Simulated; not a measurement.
Theory: DFT PBE, scalar-relativistic, plane waves, PAW. Cutoff 420 eV, Γ-centred meshes of about 0.25 Å⁻¹ or finer for metals and 0.3 Å⁻¹ for insulators (2π included), Gaussian smearing. No spin polarisation.

Temperature and zero-point effects are left out.

Compare these two cells of TeAu2S3, each relaxed at this level.

A.

Space group P-1 (No. 2). a = 5.255 Å, b = 5.621 Å, c = 5.781 Å, α = 84.39°, β = 79.38°, γ = 65.50°
```
atom  site  symmetry       x       y       z
  Te    1e        -1  0.5000  0.5000  0.0000
   S    2i         1  0.2390  0.7568  0.6374
   S    1a        -1  0.0000  0.0000  0.0000
  Au    1f        -1  0.5000  0.0000  0.5000
  Au    1d        -1  0.5000  0.0000  0.0000
```

B.

Space group Pmmm (No. 47). a = 5.102 Å, b = 5.117 Å, c = 5.609 Å, α = 90.00°, β = 90.00°, γ = 90.00°
```csv
atom,site,symmetry,x,y,z
Te,1h,mmm,0.5000,0.5000,0.5000
S,1e,mmm,0.0000,0.5000,0.0000
S,1b,mmm,0.5000,0.0000,0.0000
S,1g,mmm,0.0000,0.5000,0.5000
Au,1a,mmm,0.0000,0.0000,0.0000
Au,1f,mmm,0.5000,0.5000,0.0000
```

Task: Which would you expect to be lower, and how large is the difference?

Result: A is lower, by 100 meV/atom. A has space group P-1 (No. 2), 25.4 Å³/atom and no gap on its mesh; B has space group Pmmm (No. 47), 24.4 Å³/atom and no gap. Counting S atoms around Au and Te (those within 1.25 times the shortest such distance or 1.15 times the sum of covalent radii; a plus sign parts nearer from farther groups), A has Te 2+2, Au 2 and B has Te 2, Au 4. The lower one is the more open, so pressure narrows the difference. Even the lower one lies +0.23 eV/atom against the reference forms of the elements (uncorrected), so neither is stable at this level. In A, around Te lie 2 S at 2.68 Å, 2 Au at 2.81 Å and 2 S at 2.95 Å; S on a site of symmetry 1 is surrounded by 1 Au at 2.31 Å, 1 S at 2.45 Å and 1 Te at 2.68 Å; Au on its first site is surrounded by 2 S at 2.31 Å and 2 Au at 2.89 Å; 2 more sites not described. In B, Te has 2 S at 2.55 Å and 2 Au at 2.80 Å; S on its first site has 4 Au at 2.55–2.56 Å and 2 S at 2.80 Å; Au on its first site has 4 S at 2.55–2.56 Å; 3 more sites not described. Both come from trial cells of a structure search, whose lowest cell (Pm, 24.6 Å³/atom) lies 157 meV/atom below the lower of the two.

These runs have no spin–orbit coupling, which can matter for Au and Te. Trial moments fell under 0.15 μB along the way in P-1 and Pmmm; another start might hold them. Cells relaxed within their symmetry can be saddle points. Some structure types and database cells were kept out of the candidates from the start, so a known form may be missing.

Wall-clock times with 6 atoms in the input, where recorded: PBE single point (4 runs), 57 to 92 s each; PBE cell relaxation (3 runs), 3.6 to 10 min each. They ran on one thread of Arm Neoverse V1. Launch command: `dft run input.yaml --threads 1 --pin off --max-ram 2560MiB --backend cpu --events-out ev --progress --plain --runs-dir out`. The times give a sense of scale, and aren't a controlled comparison. The hosts were shared, so the times are rough. The program was a development build.
